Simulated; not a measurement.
Trial structure of Zn2GaO2, not yet relaxed:

Space group P6/mmm (No. 191). a = 3.679 Å, b = 3.679 Å, c = 3.554 Å, α = 90.00°, β = 90.00°, γ = 120.00°
```tsv
atom	site	symmetry	x	y	z
Zn	2c	-6m2	0.3333	0.6667	0.0000
Ga	1b	6/mmm	0.0000	0.0000	0.5000
O	2d	-6m2	0.3333	0.6667	0.5000
```

Level of theory: DFT PBE, scalar-relativistic, plane waves, PAW. Cutoff 420 eV; k points 6×6×6 on the computed 5-atom cell (Γ-centred); Gaussian smearing, width 0.10 eV; no spin polarisation.

Energies over the elements count from the elements' standard structures at the same level (O₂ as a molecule), with no fitted energy shifts.

Question: How far from equilibrium is it?

Answer: The pressure is 119.4 GPa (the mean over three directions, positive in compression), the largest force is 0.00 eV/Å (symmetry fixes the atoms), and the energy is +1.08 eV/atom against the elements. The shortest distance is 1.78 Å.

Question: How much does it gain on relaxing, and where does it end?

Answer: Relaxing gains about 1.5 eV/atom (the start's value is from the coarse mesh, so the gain is rough) in 28 ionic steps and ends at −0.45 eV/atom on the finer mesh. The symmetry stays P6/mmm (No. 191). The volume per atom grows by 117.3 %, from 8.3 to 18.1 Å³. The shortest distance goes from 1.78 Å (Zn–O) to 1.77 Å (Zn–O). The ratio c/a of the conventional cell changes by a factor of 0.67. Conventional cell: a = 5.437 Å, c = 3.537 Å. Zn is surrounded by 2 O at 1.77 Å, 3 Zn at 3.14 Å, 2 Zn at 3.54 Å, 6 Ga at 3.60 Å and 6 O at 3.60 Å; around Ga lie 6 O at 3.14 Å, 2 Ga at 3.54 Å and 12 Zn at 3.60 Å (long against covalent radii, as for large ions); O has 2 Zn at 1.77 Å, 3 Ga at 3.14 Å and 3 O at 3.14 Å.

The last run used a 12×12×10 mesh (in the run's order of axes) for its 5-atom cell and Gaussian smearing of 0.10 eV. Weakly bound directions are ill-defined at this level, which has no dispersion term. An odd number of electrons in the primitive cell allows no gap without spin; a larger cell or a magnetic state could open one. The relaxation can't lower the symmetry of the start. A structure relaxed within its symmetry needn't be a true minimum. Another cell of Zn2GaO2 relaxed alike, in P-3m1, lies 0.44 eV/atom lower, so this cell isn't the stable form at this level.

Wall-clock times with 5 atoms in the input, where recorded: PBE single point (3 runs), 2.9 to 18 s each; PBE cell relaxation (3 runs), 87 s to 2.3 min each. They ran on one thread of Arm Neoverse V1. Launch command: `dft run input.yaml --threads 1 --pin off --max-ram 2560MiB --backend cpu --events-out ev --progress --plain --runs-dir out`. The times give a sense of scale, and aren't a controlled comparison. The hosts were shared, so the times are rough. The program was a development build.
